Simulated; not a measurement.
## Transmission past a defect: Au wire along [100], 4 atoms a period, Ti in place of one Au

What does the defect do to the conductance?

Program: an electronic-structure code. Level of theory: DFT PBE, plane waves, PAW; relaxation of a wire's period, in the first sound run; inputs show where later runs differ. Results are calculated unless marked as measured.

Report form: the programs' logs are mostly left out.

## 1. The structure

The cell holds 4 atoms: 4 Au. Its edges and angles: a = 8.880 Å, b = 8.880 Å, c = 4.160 Å, α = 90.0°, β = 90.0°, γ = 90.0°. Vacuum lies along a and b. The structure's axis is c.

## 2. Relaxing the period

Band widths follow the bond lengths, so the wire is relaxed first. The atoms and the third cell vector are free; the box across stays fixed as vacuum. A Fermi-Dirac smearing is set since the result may be a metal. The pressure printed is a third of the stress's trace over the whole box, vacuum included; only the stress along the axis is relaxed.

The input, input.yaml:

```yaml
crystal:
  lattice:
    - [8.88, 0.0, 0.0]
    - [0.0, 8.88, 0.0]
    - [0.0, 0.0, 4.16]
  atoms:
    - { symbol: Au, position: [0.382882883, 0.382882883, 0.0] }
    - { symbol: Au, position: [0.617117117, 0.617117117, 0.0] }
    - { symbol: Au, position: [0.382882883, 0.617117117, 0.5] }
    - { symbol: Au, position: [0.617117117, 0.382882883, 0.5] }
kpoints:
  mp_grid: { grid: [1, 1, 20] }
scf:
  occupations: { method: fermi_dirac, width: 0.05 }
hamiltonian:
  xc: pbe
relax:
  cell: { fix: [a, b, alpha, beta, gamma] }
  max_steps: 60
```

Run with:

```console
dft run input.yaml --threads 4 --pin off --max-ram 16384MiB --backend cpu --events-out ev --progress --plain --runs-dir out
```

Run time: 20 s. Hardware: 4 threads of Arm Neoverse V2, shared host; peak memory 0.67 GiB; 75 s of CPU time.

The steps of the relaxation:

| step | energy less that of the first step (eV) | largest force component (eV/Å) | pressure (GPa) | volume (Å³) |
| --- | --- | --- | --- | --- |
| 1 | 0.0000 | 0.7533 | -2.14 | 328.03 |
| 2 | -0.2951 | 0.7855 | 1.07 | 312.05 |
| 3 | -0.5136 | 0.0034 | -0.48 | 304.06 |
| 4 | -0.6904 | 0.0825 | -0.42 | 288.32 |
| 5 | -0.9114 | 0.1514 | -0.29 | 272.34 |
| 6 | -1.1916 | 0.2766 | -0.26 | 256.31 |
| 7 | -1.5617 | 0.3316 | -0.05 | 239.91 |
| 8 | -1.9146 | 0.3959 | 0.53 | 223.74 |
| 9 | -1.9649 | 0.0983 | 1.94 | 208.06 |
| 10 | -2.0403 | 0.1345 | -0.64 | 217.43 |
| 11 | -2.0555 | 0.0064 | 0.11 | 215.36 |
| 12 | -2.0556 | 0.0022 | 0.17 | 215.19 |
| 13* | -2.0516 | 0.0026 | 0.16 | 215.19 |

Relaxation steps marked * repeat the geometry before them on a plane-wave basis chosen anew for their cell, so energy and pressure can jump there.

Forces are held to the 16 operations that the run works with; a distortion that breaks them can't arise in this run.

| cell as run | before | after | change |
| --- | --- | --- | --- |
| c (Å) | 4.160 | 2.729 | -34.4 % |

The atoms that moved most (Å, along periodic axes as changes of fractional coordinates times the final cell, across vacuum about the mean position):

| atom | dx | dy | dz | length |
| --- | --- | --- | --- | --- |
| Au1 | -0.207 | -0.207 | 0.000 | 0.293 |
| Au2 | 0.207 | 0.207 | 0.000 | 0.293 |
| Au3 | -0.207 | 0.207 | 0.000 | 0.293 |
| Au4 | 0.207 | -0.207 | 0.000 | 0.293 |

Final coordinates:

```cif
data_structure
_symmetry_space_group_name_H-M 'P 1'
_symmetry_Int_Tables_number 1
_cell_length_a 8.8800
_cell_length_b 8.8800
_cell_length_c 2.7289
_cell_angle_alpha 90.000
_cell_angle_beta 90.000
_cell_angle_gamma 90.000
_cell_volume 215.19
loop_
_atom_site_label
_atom_site_type_symbol
_atom_site_fract_x
_atom_site_fract_y
_atom_site_fract_z
_atom_site_occupancy
Au1 Au 0.35956 0.35956 0.00000 1
Au2 Au 0.64044 0.64044 0.00000 1
Au3 Au 0.35956 0.64044 0.50000 1
Au4 Au 0.64044 0.35956 0.50000 1
```

This step gave:

- energy at zero smearing: -52594.4933 eV
- cell length along the wire: 2.729 Å

The cell's length comes to 2.729 Å with spin left out. That is -34 % against the start, more than a small adjustment. 6 contacts a cell pass between under 1.1 and over 1.27 times the sum of covalent radii, so the wire has rearranged from the shape that names it.

## 3. Bands of the perfect wire

This step: DFT PBE, plane waves, PAW; channels and complex bands of a perfect wire.

At the relaxed period the Bloch states of the perfect wire are found at each energy: those that move forward count the open channels, and those that decay describe how a disturbance dies away inside the wire itself. An energy step of 0.035 eV is under the 0.039 eV that the program asks for its thermal average at 300 K.

The input, input.yaml:

```yaml
crystal:
  lattice:
    - [8.88, 0.0, 0.0]
    - [0.0, 8.88, 0.0]
    - [0.0, 0.0, 2.7289396378]
  atoms:
    - { symbol: Au, position: [0.359563243, 0.359563243, 0.0] }
    - { symbol: Au, position: [0.640436757, 0.640436757, 0.0] }
    - { symbol: Au, position: [0.359563243, 0.640436757, 0.5] }
    - { symbol: Au, position: [0.640436757, 0.359563243, 0.5] }
kpoints:
  mp_grid: { grid: [1, 1, 30] }
scf:
  occupations: { method: fermi_dirac, width: 0.05 }
hamiltonian:
  xc: pbe
output:
  transmission:
    e_range: [-1.26, 1.26]
    de: 0.035
    kmesh: [1, 1]
    reduced_basis: true
    leads: [[0, 0]]
basis:
  ecutwfc: "350 eV"
```

Elapsed: 52 s, on 4 threads; peak memory 1.2 GiB.

This step gave:

* energy at zero smearing: -52594.4736 eV
* channels at the energy nearest the Fermi level, one spin: 3
* conductance of the lead as this run defines it: 3.000 G₀
* band gap: 0 eV

The open channels of the lead, one spin by energy, zero at the Fermi level:

| energy (eV) | open channels of the lead, one spin |
| --- | --- |
| -1.26 | 4 |
| -1.19 | 3 |
| -1.08 | 3 |
| -1.01 | 3 |
| -0.91 | 3 |
| -0.84 | 3 |
| -0.73 | 3 |
| -0.67 | 3 |
| -0.56 | 3 |
| -0.49 | 3 |
| -0.39 | 3 |
| -0.32 | 3 |
| -0.21 | 3 |
| -0.14 | 3 |
| -0.04 | 3 |
| 0.00 | 3 |
| 0.04 | 3 |
| 0.14 | 3 |
| 0.21 | 3 |
| 0.32 | 3 |
| 0.39 | 3 |
| 0.49 | 4 |
| 0.56 | 4 |
| 0.67 | 4 |
| 0.73 | 4 |
| 0.84 | 4 |
| 0.91 | 4 |
| 1.01 | 4 |
| 1.08 | 4 |
| 1.19 | 4 |
| 1.26 | 4 |

The slowest values at each energy, most degenerate partners merged, listed up to 1.5 1/Å. Im kz of the slowest decaying states against energy, zero at the Fermi level:

| energy (eV) | decay 1 (Å⁻¹) | decay 2 (Å⁻¹) | decay 3 (Å⁻¹) | decay 4 (Å⁻¹) |
| --- | --- | --- | --- | --- |
| -1.190 | 0.0712 | 0.102 | 0.148 | 0.213 |
| -1.085 | 0.120 | 0.151 | 0.210 | 0.249 |
| -1.015 | 0.142 | 0.173 | 0.244 | 0.269 |
| -0.910 | 0.166 | 0.199 | 0.290 | 0.294 |
| -0.805 | 0.184 | 0.219 | 0.315 | 0.333 |
| -0.700 | 0.198 | 0.234 | 0.333 | 0.375 |
| -0.595 | 0.209 | 0.246 | 0.349 | 0.413 |
| -0.490 | 0.218 | 0.256 | 0.362 | 0.400 |
| -0.385 | 0.224 | 0.263 | 0.374 | 0.385 |
| -0.315 | 0.227 | 0.267 | 0.374 | 0.381 |
| -0.210 | 0.230 | 0.271 | 0.355 | 0.390 |
| -0.105 | 0.232 | 0.273 | 0.333 | 0.398 |
| 0.000 | 0.232 | 0.274 | 0.306 | 0.405 |
| 0.105 | 0.230 | 0.273 | 0.276 | 0.411 |
| 0.210 | 0.227 | 0.238 | 0.270 | 0.417 |
| 0.315 | 0.189 | 0.222 | 0.266 | 0.421 |
| 0.385 | 0.145 | 0.218 | 0.263 | 0.424 |
| 0.490 | 0.211 | 0.257 | 0.427 | 0.570 |
| 0.595 | 0.201 | 0.248 | 0.430 | 0.579 |
| 0.700 | 0.190 | 0.238 | 0.431 | 0.587 |
| 0.805 | 0.176 | 0.226 | 0.433 | 0.596 |
| 0.910 | 0.159 | 0.212 | 0.433 | 0.605 |
| 1.015 | 0.138 | 0.195 | 0.433 | 0.613 |
| 1.085 | 0.120 | 0.182 | 0.433 | 0.619 |
| 1.190 | 0.0840 | 0.157 | 0.432 | 0.627 |

By hand: the program gives 2.9477 × 10^14 S/m² over the cell's cross-section of 78.85 Å² = 7.885 × 10^-19 m², so one cell conducts 2.324 × 10^-4 S. Divided by G0 = 2e²/h = 7.748 × 10^-5 S this is 3.00 G0, a resistance of 4.30 kΩ.

At the computed energy nearest the Fermi level there are 3 channels a spin, and the thermal average gives 3.00 G₀.

## 4. Relaxation of the scattering region

This step: DFT PBE, plane waves, PAW; relaxation of a junction in a wire, ends held.

System of this step: Au wire along [100], 4 atoms a period, Ti in place of one Au. The cell holds 28 atoms: 27 Au and 1 Ti. Cell: a = 8.880 Å, b = 8.880 Å, c = 19.103 Å, α = 90.0°, β = 90.0°, γ = 90.0°. Regions: held atoms, 16 atoms (16 Au); free atoms, 12 atoms (11 Au and 1 Ti). Vacuum lies along a and b. The structure's axis is c.

12 atoms at the defect are free to relax, while 16 stay where the perfect wire has them, so that the ends still repeat as a lead. The cutoff is set under the files' recommended one to save time.

The input, input.yaml:

```yaml
crystal:
  lattice:
    - [8.88, 0.0, 0.0]
    - [0.0, 8.88, 0.0]
    - [0.0, 0.0, 19.1025774643]
  atoms:
    - { symbol: Au, position: [0.359563243, 0.359563243, 0.0] }
    - { symbol: Au, position: [0.640436757, 0.640436757, 0.0] }
    - { symbol: Au, position: [0.359563243, 0.640436757, 0.071428571] }
    - { symbol: Au, position: [0.640436757, 0.359563243, 0.071428571] }
    - { symbol: Au, position: [0.359563243, 0.359563243, 0.142857143] }
    - { symbol: Au, position: [0.640436757, 0.640436757, 0.142857143] }
    - { symbol: Au, position: [0.359563243, 0.640436757, 0.214285714] }
    - { symbol: Au, position: [0.640436757, 0.359563243, 0.214285714] }
[... 16 atom lines left out ...]
    - { symbol: Au, position: [0.359563243, 0.359563243, 0.857142857] }
    - { symbol: Au, position: [0.640436757, 0.640436757, 0.857142857] }
    - { symbol: Au, position: [0.359563243, 0.640436757, 0.928571429] }
    - { symbol: Au, position: [0.640436757, 0.359563243, 0.928571429] }
magnetization:
  spin_polarized: true
kpoints:
  mp_grid: { grid: [1, 1, 2] }
scf:
  occupations: { method: fermi_dirac, width: 0.1 }
hamiltonian:
  xc: pbe
relax:
  constraints: [{ sites: [0, 1, 2, 3, 4, 5, 6, 7, 20, 21, 22, 23, 24, 25, 26, 27] }]
  f_tol: 0.06
  max_steps: 35
basis:
  ecutwfc: "350 eV"
```

It took 7.8 min on 4 threads; peak memory 4.9 GiB; 31 min of CPU time.

Step by step:

| step | energy less that of the first step (eV) | largest force component (eV/Å) |
| --- | --- | --- |
| 1 | 0.0000 | 1.0268 |
| 2 | -0.3077 | 0.5918 |
| 3 | -0.4988 | 0.3566 |
| 4 | -0.6794 | 0.2423 |
| 5 | -0.8227 | 0.1482 |
| 6 | -0.9172 | 0.0843 |
| 7 | -0.9608 | 0.0548 |
| 8 | -0.9859 | 0.0561 |
| 9 | -0.9941 | 0.0434 |
| 10 | -0.9993 | 0.0418 |

The atoms that moved most (Å):

| atom | dx | dy | dz | length |
| --- | --- | --- | --- | --- |
| Ti16 | -1.141 | 1.141 | 0.018 | 1.613 |
| Au15 | -0.434 | 0.434 | -0.002 | 0.613 |
| Au12 | -0.254 | 0.254 | 0.380 | 0.523 |
| Au20 | -0.267 | 0.267 | -0.331 | 0.502 |
| Au18 | 0.280 | 0.416 | -0.011 | 0.501 |
| Au17 | -0.416 | -0.280 | -0.011 | 0.501 |
| Au14 | 0.271 | 0.406 | 0.027 | 0.489 |
| Au13 | -0.406 | -0.271 | 0.027 | 0.489 |

This step gave:

```
energy at zero smearing : -357512.6822 eV
```

The largest force component on a free atom ends at 0.042 eV/Å, under the limit of 0.06. Ti ends nearest to Au at 2.53 Å, Au at 2.63 Å, Au at 2.63 Å, Au at 2.63 Å, Au at 2.63 Å, Au at 2.68 Å and Au at 2.68 Å. 7 atoms of the wire itself, hydrogen apart, moved by over 0.45 Å, up to 0.61 Å.

## 5. Transmission

This step: DFT PBE, plane waves, PAW; transmission of a junction in a wire.

The cell is now read as a scatterer between two semi-infinite leads, named by two sites one period apart. The scattering states in its self-consistent potential are matched to the leads' states at each energy. One point across is taken, as for a wire in vacuum.

The input, input.yaml:

```yaml
crystal:
  lattice:
    - [8.88, 0.0, 0.0]
    - [0.0, 8.88, 0.0]
    - [0.0, 0.0, 19.1025774643]
  atoms:
    - { symbol: Au, position: [0.359563243, 0.359563243, 0.0] }
    - { symbol: Au, position: [0.640436757, 0.640436757, 0.0] }
    - { symbol: Au, position: [0.359563243, 0.640436757, 0.071428571] }
    - { symbol: Au, position: [0.640436757, 0.359563243, 0.071428571] }
    - { symbol: Au, position: [0.359563243, 0.359563243, 0.142857143] }
    - { symbol: Au, position: [0.640436757, 0.640436757, 0.142857143] }
    - { symbol: Au, position: [0.359563243, 0.640436757, 0.214285714] }
    - { symbol: Au, position: [0.640436757, 0.359563243, 0.214285714] }
[... 16 atom lines left out ...]
    - { symbol: Au, position: [0.359563243, 0.359563243, 0.857142857] }
    - { symbol: Au, position: [0.640436757, 0.640436757, 0.857142857] }
    - { symbol: Au, position: [0.359563243, 0.640436757, 0.928571429] }
    - { symbol: Au, position: [0.640436757, 0.359563243, 0.928571429] }
kpoints:
  mp_grid: { grid: [1, 1, 5] }
scf:
  occupations: { method: fermi_dirac, width: 0.05 }
hamiltonian:
  xc: pbe
output:
  transmission:
    e_range: [-1.26, 1.26]
    de: 0.035
    kmesh: [1, 1]
    reduced_basis: true
    leads: [[24, 0]]
  dos: { projected: true, e_range: [-4, 3] }
  write_potential: true
  write_density: true
  volumetric_format: npy
  elf: true
basis:
  ecutwfc: "350 eV"
```

The job ended after 3.4 min (4 threads; peak memory 4.4 GiB; 12 min of CPU time).

Numbers from this step:

| Property | Result |
| --- | --- |
| energy at zero smearing | -357512.7073 eV |
| transmission at the energy nearest the Fermi level, one spin | 1.848 |
| step of the lead's Hamiltonian | 225.2 meV |
| conductance of the junction | 1.849 G₀ |

The transmission, one spin by energy, zero at the Fermi level:

| energy (eV) | transmission, one spin |
| --- | --- |
| -1.26 | 2.66 |
| -1.19 | 2.77 |
| -1.12 | 2.84 |
| -1.05 | 2.77 |
| -0.98 | 2.65 |
| -0.91 | 2.54 |
| -0.84 | 2.44 |
| -0.77 | 2.35 |
| -0.70 | 2.27 |
| -0.63 | 2.20 |
| -0.59 | 2.16 |
| -0.53 | 2.09 |
| -0.46 | 2.03 |
| -0.39 | 1.98 |
| -0.32 | 1.93 |
| -0.24 | 1.90 |
| -0.17 | 1.87 |
| -0.10 | 1.86 |
| -0.04 | 1.85 |
| 0.00 | 1.85 |
| 0.04 | 1.85 |
| 0.10 | 1.85 |
| 0.17 | 1.86 |
| 0.24 | 1.87 |
| 0.32 | 1.88 |
| 0.39 | 1.90 |
| 0.46 | 1.93 |
| 0.53 | 2.01 |
| 0.59 | 1.35 |
| 0.63 | 1.59 |
| 0.70 | 1.70 |
| 0.77 | 1.68 |
| 0.84 | 1.62 |
| 0.91 | 1.61 |
| 0.98 | 1.67 |
| 1.05 | 1.69 |
| 1.12 | 1.67 |
| 1.19 | 1.72 |
| 1.26 | 1.94 |

The open channels of the lead, one spin by energy, zero at the Fermi level:

| energy (eV) | open channels of the lead, one spin |
| --- | --- |
| -1.26 | 6 |
| -1.19 | 3 |
| -1.08 | 3 |
| -1.01 | 3 |
| -0.91 | 3 |
| -0.84 | 3 |
| -0.73 | 3 |
| -0.67 | 3 |
| -0.56 | 3 |
| -0.49 | 3 |
| -0.39 | 3 |
| -0.32 | 3 |
| -0.21 | 3 |
| -0.14 | 3 |
| -0.04 | 3 |
| 0.00 | 3 |
| 0.04 | 3 |
| 0.14 | 3 |
| 0.21 | 3 |
| 0.32 | 3 |
| 0.39 | 3 |
| 0.49 | 3 |
| 0.56 | 4 |
| 0.67 | 4 |
| 0.73 | 4 |
| 0.84 | 4 |
| 0.91 | 4 |
| 1.01 | 4 |
| 1.08 | 4 |
| 1.19 | 4 |
| 1.26 | 4 |

Projected DOS an atom over height of the atomic layer and energy from the Fermi level. Layers: Au2 Au2 Au2 Au2 Au2 Au2 Au2 TiAu Au2 Au2 Au2 Au2 Au2 Au2 (hydrogen named only where alone); broadened by a Gaussian of 0.15 eV, since few k-points sample the long cell.

Ten even steps from '_' (0.14 states/eV) to '@' (4.90 states/eV), each cell a mean:
```
______________--____________
______________==____________
______________++____________
______________**____________
______________--____________
______________..____________
______________..____________
______________..____________
____________________________
____________________________
............______..........
======--::::..__..::::--====
++++**++++--::__::--++++**++
****##%%##**--..--**##%%##**
##########@@++::++@@####**##
**##******####::##**++****##
**++++++++++@@==@@++++++++++
==========--##--##--========
--------==--**--**--==------
::::--------++--++--------::
------==----++::++----==----
------------++::++====------
```
Columns: height of the atomic layer (Å) from 0 to 17.7 (not evenly spaced); rows upwards: energy from the Fermi level (eV) from -3.98 to 1.47.

Electrostatic potential energy in the ca plane at fractional y = 0.635, with atoms of Au within 0.2 Å of it. With pseudopotentials it is smooth inside the atoms' cores, unlike the true potential.

Ten even steps from '0' (-46 eV) to '9' (8 eV), each cell a mean:
```
99999999999999999999999999999999999999999999
99999999999999999999999999999999999999999999
99999999999999999999999999999999999999999999
99999999999999999999999999999999999999999999
99999999999999999989999999899999999999999999
99877899998789998756799986578999877899987789
98422589863237997311489851137997423689852247
85100168830004886200278730016884000278720005
85000068720003787300378841026883000168610004
86100278840004898644788875468985100378720016
98644689974357999888888888889998534789864358
99888899988888889999988899999889888899988889
67899876789998656899988899986568999876789987
13798621258985102589987889862014898521268973
00488400027972000389754579830002787300038850
00488300027972000388510158830002787200037850
02688610148985102688510148862015898510158972
57899865689998667899631369987668999865689987
89999998999999999999876789999999999998999999
99999999999999999999999999999999999999999999
99999999999999999999999999999999999999999999
99999999999999999999999999999999999999999999
99999999999999999999999999999999999999999999
99999999999999999999999999999999999999999999
```
Columns run along c (16.0 Å, from fractional 0.08 to 0.92 of the cell; values clipped at the 3rd and 97th percentile), rows up along a (8.9 Å). Atoms in or near the plane, at fractional coordinates: Au at (0.14, 0.64), Au at (0.21, 0.36), Au at (0.29, 0.64), Au at (0.36, 0.37), Au at (0.64, 0.37), Au at (0.71, 0.64), Au at (0.79, 0.36), Au at (0.86, 0.64).

ELF in the ca plane at fractional y = 0.635, with atoms of Au within 0.2 Å of it. It is the smooth field of the valence electrons, not physical close to the nuclei.

Ten even steps from '0' (0.00) to '9' (0.74), each cell a mean:
```
00000000000000000000000000000000000000000000
00000000000000000000000000000000000000000000
00011100001110001122211122211000011000001110
11122111112221112333322233332111122111112211
12233321223332123444432344443212333221223332
23444432234443223565433345654223444332334443
34566533346664334677533357764334666533356664
34788743367875334677643467774335788643468875
35799743368986334677643457764335899643479975
34687633357875323466543455553224787633367874
23566432245653222344432344432223565422345653
32333323223332232222211122222322333223223332
44322344432223454322233322234553222345432224
76423467653235777533445543346775323567643236
97533589863336898633456543358986333689853347
97533589864336898633567653358986433689863357
76433577753335776433577753346775333577753346
54333355543234554333567653334554323455533334
33222233332123343323455543233433212333332223
22211222221112222222344432222222111222221122
11100111110001111111233321111111000111110011
00000000000000000000111110000000000000000000
00000000000000000000000000000000000000000000
00000000000000000000000000000000000000000000
```
Columns run along c (16.0 Å, from fractional 0.08 to 0.92 of the cell), rows up along a (8.9 Å). Atoms in or near the plane, at fractional coordinates: Au at (0.14, 0.64), Au at (0.21, 0.36), Au at (0.29, 0.64), Au at (0.36, 0.37), Au at (0.64, 0.37), Au at (0.71, 0.64), Au at (0.79, 0.36), Au at (0.86, 0.64).

Valence density in the ca plane at fractional y = 0.635, with atoms of Au within 0.2 Å of it. It is the smooth field of the valence electrons, not physical close to the nuclei.

Ten even steps from '0' (0 e/Å³) to '9' (13 e/Å³), each cell a mean:
```
00000000000000000000000000000000000000000000
00000000000000000000000000000000000000000000
00000000000000000000000000000000000000000000
00000000000000000000000000000000000000000000
00000000000000000000000000000000000000000000
00000000000000000010000000100000000000000000
00122100001210000133100013320000122000012210
00376300015751000255200014530001476200026741
01498400027962000243100013420001597300038951
00355200014641000011000001100000365200025530
00011000001210000000000000000000111000001110
00000000000000000000000000000000000000000000
00000000000000010000000000000100000000000000
32000023310001343000000000002431000024200001
84100158620002696200011100015872000268510014
95100169720002686200024310015872000269620014
42000034310001342000135310002431000134310002
10000001000000000000023200000000000001000000
00000000000000000000000000000000000000000000
00000000000000000000000000000000000000000000
00000000000000000000000000000000000000000000
00000000000000000000000000000000000000000000
00000000000000000000000000000000000000000000
00000000000000000000000000000000000000000000
```
Columns run along c (16.0 Å, from fractional 0.08 to 0.92 of the cell), rows up along a (8.9 Å). Atoms in or near the plane, at fractional coordinates: Au at (0.14, 0.64), Au at (0.21, 0.36), Au at (0.29, 0.64), Au at (0.36, 0.37), Au at (0.64, 0.37), Au at (0.71, 0.64), Au at (0.79, 0.36), Au at (0.86, 0.64).

By hand: the program gives 1.8168 × 10^14 S/m² over the cell's cross-section of 78.85 Å² = 7.885 × 10^-19 m², so one cell conducts 1.433 × 10^-4 S. Divided by G0 = 2e²/h = 7.748 × 10^-5 S this is 1.85 G0, a resistance of 6.98 kΩ.

The conductance is 1.85 G₀, with 3 channels a spin open in the lead. The lead's Hamiltonian steps by 225.2 meV, which the program calls too much for a lead.

(Continued in part 2 of 2.)

[Logs are printed without paths, hosts, clocks, repeated set-up lines and the standing remarks that a program may print on its own settings, such as how far it seeks lower states.]

[Hosts, paths, dates, database ids (printed as entryN), source tags and the programs' standing remarks are cut or masked in the printed files.]
